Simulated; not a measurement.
Below is a relaxed structure of YF3. The cell was found from a structure generator's guess, not taken from experiment.

The calculation used an electronic-structure code, DFT PBE, scalar-relativistic, plane waves, PAW. Cutoff 420 eV, Γ-centred mesh, Gaussian smearing, no spin polarisation.

```xyz
8
Lattice="-4.2557 4.2557 2.1908 4.2557 -4.2557 2.1908 4.2557 4.2557 -2.1908" Properties=species:S:1:pos:R:3 pbc="T T T"
Y     0.0000    0.0000    0.0000
Y     0.0000    4.2557    1.0954
F     0.0000    0.0000    2.1908
F     2.1278    4.2557    1.6431
F    -2.1278    4.2557    1.6431
F     0.0000    6.3835    0.5477
F     0.0000    2.1278    0.5477
F     4.2557    0.0000    1.0954
```

Formation energies are uncorrected and refer to the elements' standard structures at the same level (F₂ as a molecule).

(1) What space group does it have?

(2) How far does it lie from the elements in energy?

(3) Is it a metal?

(4) From what recipe could a structure generator have reached it?

Answers

(1) I4_1/amd (No. 141). Conventional cell: a = 8.511 Å, c = 4.382 Å. Around Y lie 6 F at 2.19–2.20 Å; F on a site of symmetry -4m2 is surrounded by 2 Y at 2.19 Å and 4 F at 2.69 Å; F on a site of symmetry 2/m has 2 Y at 2.20 Å and 2 F at 2.69 Å.

(2) −4.049 eV/atom. A negative formation energy is needed for stability but isn't enough: competing phases decide.

(3) No, the gap on the 6×6×6 mesh is 6.60 eV.

(4) One such recipe: 6-connected net, bridging atoms on its edges (I4_1/amd, No. 141). Other recipes can lead to the same cell.

The last run used a 6×6×6 mesh for its 8-atom cell and Gaussian smearing of 0.02 eV. Kohn–Sham gaps at this level usually fall short of measured ones. A later test with randomly moved atoms led to a structure 7 meV/atom lower, so this end is a saddle point or a shallow minimum.

Wall times with 8 atoms in the input, where recorded: PBE single point, 6.3 s; PBE cell relaxation (2 runs), 25 to 58 s each. They ran on one thread of Arm Neoverse V1. Launch command: `dft run input.yaml --threads 1 --pin off --max-ram 2560MiB --backend cpu --events-out ev --progress --plain --runs-dir out`. This isn't a like-for-like benchmark. The hosts were shared, and the program was a development build.
